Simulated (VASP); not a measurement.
Ti2Ga3:

```xyz
5
Lattice="4.2086 0.0000 0.0000 -2.1043 3.6448 0.0000 0.0000 0.0000 5.1680" Properties=species:S:1:pos:R:3 pbc="T T T"
Ti    2.1043    1.2149    2.5840
Ti    0.0000    2.4298    0.0000
Ga    0.0000    0.0000    3.8522
Ga    0.0000    0.0000    1.3158
Ga    2.1043    1.2149    0.0000
```

The cell was built by a generator and needn't be a form met in nature.

* Program: VASP 6.6.1
* Task: relaxation of cell and atoms
* Functional: PBE
* Potentials or basis: VASP PAW PBE potentials, release 64 (Ti_sv, Ga_d)
* Cutoff: 520 eV
* k mesh: 5 × 5 × 4
* Occupations: gaussian, width 0.15 eV
* Spin: no spin polarisation

At the start: pressure 10.4 GPa; volume 15.85 Å³/atom.

Task: Where does the relaxation end?

Result: Over 7 steps the energy falls by 58.4 meV/atom and the volume is 17.40 Å³/atom (+9.7 %); space group P-6m2 (No. 187, to 0.05 Å).

The path:
| step | energy change (eV) | largest force (eV/Å) | pressure (GPa) | volume (Å³) |
| --- | --- | --- | --- | --- |
| 1 | 0.0000 | 0.9533 | 10.38 | 79.27 |
| 2 | -0.2256 | 0.1371 | -4.44 | 91.65 |
| 3 | -0.2833 | 0.3496 | -0.51 | 87.57 |
| 4 | -0.2835 | 0.3591 | -0.25 | 87.40 |
| 5 | -0.2913 | 0.0828 | -0.26 | 87.08 |
| 6 | -0.2922 | 0.0168 | 0.52 | 86.97 |
| 7 | -0.2922 | 0.0782 | 0.22 | 86.98 |

Final structure:
```yaml
crystal:
  lattice:
    - [4.34622, 0.00000, 0.00000]
    - [-2.17311, 3.76394, 0.00000]
    - [0.00000, 0.00000, 5.31712]
  atoms:
    - { symbol: Ti, position: [0.66667, 0.33333, 0.50000] }
    - { symbol: Ti, position: [0.33333, 0.66667, 0.00000] }
    - { symbol: Ga, position: [0.00000, 0.00000, 0.73539] }
    - { symbol: Ga, position: [0.00000, 0.00000, 0.26461] }
    - { symbol: Ga, position: [0.66667, 0.33333, 0.00000] }
```

Timing: the PBE cell relaxation behind this (5 atoms in its input) needed 77 s on 2 MPI ranks of Intel Xeon Platinum 8488C (Sapphire Rapids). The command was `mpirun -np 2 vasp_std > vasp.out`. The host was shared with other jobs, which can slow a run.
